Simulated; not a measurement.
Relaxing Ta3O

Computed with DFT PBE, scalar-relativistic, plane waves, PAW. Cutoff 420 eV, Γ-centred k mesh, Gaussian smearing, no spin polarisation in the final step.

The start puts Ta3O on the A15 structure type (Pm-3n, No. 223), with O in place of Si, Ta in place of Cr, at a guessed volume.

```xyz
8
Lattice="4.9235 0.0000 0.0000 0.0000 4.9235 0.0000 0.0000 0.0000 4.9235" Properties=species:S:1:pos:R:3 pbc="T T T"
Ta    0.0000    2.4618    1.2309
Ta    0.0000    2.4618    3.6926
Ta    1.2309    0.0000    2.4618
Ta    3.6926    0.0000    2.4618
Ta    2.4618    3.6926    0.0000
Ta    2.4618    1.2309    0.0000
O     0.0000    0.0000    0.0000
O     2.4618    2.4618    2.4618
```

Cell and atoms relax at zero pressure; the relaxation can't lower the symmetry of the start. After a coarse first stage the cell is made exact in the group found at 0.06 Å.

The zero of energy is the elements' standard structures at the same level (O₂ as a molecule); no fitted shifts are applied.

Problem. What does it relax into?

Solution. It keeps Pm-3n (No. 223). The result has the A15 structure. Conventional cell: a = 5.035 Å. Ta is coordinated by 2 Ta at 2.52 Å, 4 O at 2.81 Å and 8 Ta at 3.08 Å; O is coordinated by 12 Ta at 2.81 Å.

Space group Pm-3n (No. 223). a = 5.035 Å, b = 5.035 Å, c = 5.035 Å, α = 90.00°, β = 90.00°, γ = 90.00°
| atom | site | symmetry | x | y | z |
| --- | --- | --- | --- | --- | --- |
| Ta | 6c | -4m.2 | 0.0000 | 0.5000 | 0.2500 |
| O | 2a | m-3. | 0.0000 | 0.0000 | 0.0000 |

Problem. What are its volume, energy, density and gap?

Solution. The volume per atom is 15.95 Å³. The density is 14.54 g/cm³, the energy over the elements is 0.38 eV/atom and the gap on the 8×8×8 mesh is 0 eV (a metal).

The final run used a 8×8×8 mesh on its 8-atom cell and 0.10 eV smearing. The k mesh leaves about 4 meV/atom of noise in metals. Spin–orbit coupling is left out. A structure relaxed within its symmetry needn't be a true minimum.

Cost: 3 runs of about 0.8 core-minutes in all, on Intel Xeon 6975P-C (Granite Rapids) (shared hosts).